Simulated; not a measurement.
## Yb, A15: geometry optimisation

The calculation used an electronic-structure code, DFT, BLYP, plane waves (420 eV) with PAW, scalar-relativistic. The PAW files were generated under PBE, with cores re-solved for the functional.

k-point mesh 4×4×4, Fermi-Dirac smearing 0.1 eV, no spin polarisation. Cell and atoms relax.

Starting structure:

```
Yb
1.0
     6.91218    0.00000    0.00000
     0.00000    6.91218    0.00000
     0.00000    0.00000    6.91218
Yb
8
Direct
  0.00000 0.00000 0.00000
  0.50000 0.50000 0.50000
  0.25000 0.00000 0.50000
  0.75000 0.00000 0.50000
  0.50000 0.25000 0.00000
  0.50000 0.75000 0.00000
  0.00000 0.50000 0.25000
  0.00000 0.50000 0.75000
```

Task: The pressure at the start is -1.1 GPa. By how much does the volume change?

Result: From 41.28 to 38.05 Å³ per atom, -7.8 %. The final cell has a = 6.727 Å.

Task: How much energy does the relaxation gain?

Result: 12.5 meV per atom.

Path of the relaxation (the plane waves are chosen anew near the end, which can shift the energy a little):

```tsv
step	E − E(final) (meV/atom)	V (Å³/atom)	P (GPa)	max force (eV/Å)
0	12.49	41.281	-1.13	0.000
1	3.88	39.866	-0.69	0.000
2	-0.98	37.787	0.10	0.000
3	-0.96	38.045	-0.01	0.000
4	0.00	38.045	-0.04	0.000
```

Run time: the BLYP relaxation behind this (8 atoms in its input) took 31 s of wall time on 4 threads of Arm Neoverse V1, with a peak memory of 1.1 GiB. Command: `dft run input.yaml --threads 4 --pin off --max-ram 8192MiB --backend cpu --events-out ev --progress --plain --runs-dir out`. The host was shared, and the program was a development build.
